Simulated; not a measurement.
Method: DFT PBE, scalar-relativistic, plane waves, PAW. Settings: cutoff 420 eV, Γ-centred meshes spaced at most about 0.3 Å⁻¹, and about 0.25 Å⁻¹ or finer for metals (2π included), Gaussian smearing. Cells run with spin keep no moment; the others have no spin polarisation.

Temperature and zero-point effects are left out.

Two relaxed structures of ZnCd₃O:

A. Space group Pmmm (No. 47), orthorhombic, a = 5.083 Å, b = 5.145 Å, c = 5.313 Å. Zn is surrounded by 2 O at 2.54 Å and 2 Cd at 2.57 Å; Cd on a site of symmetry 2mm is surrounded by 2 Cd at 2.50–2.58 Å and 2 Cd at 2.95 Å; Cd on a site of symmetry mmm has 2 Zn at 2.57 Å and 4 Cd at 2.95 Å; O is surrounded by 2 Zn at 2.54 Å.

B. Space group P4mm (No. 99), tetragonal, a = 4.078 Å, c = 6.309 Å. Around Zn lie 8 Cd at 2.97–2.98 Å; around Cd on a site of symmetry 2mm lie 2 O at 2.36 Å, 4 Cd at 2.88 Å and 2 Zn at 2.97 Å; Cd on a site of symmetry 4mm has 1 O at 2.22 Å and 4 Zn at 2.98 Å; O is surrounded by 1 Cd at 2.22 Å and 4 Cd at 2.36 Å.

Task: Which form is favoured at zero pressure, and by what margin per atom?

Result: B is lower, by 0.62 eV/atom. A has space group Pmmm (No. 47), 27.8 Å³/atom and no gap on its mesh; B has space group P4mm (No. 99), 21.0 Å³/atom and no gap. Counting Cd or Zn atoms around O (for each partner element, those within 1.25 times its shortest distance or 1.15 times the sum of covalent radii, where it is the nearest in units of that sum or under 1.3; the shortest distance is added where it is long for a bond), A has O 2 from 2.5 Å and B has O 5. The denser one is the lower, and pressure would at first widen the difference. Both come from invented guesses.

Cells relaxed within their symmetry can be saddle points.
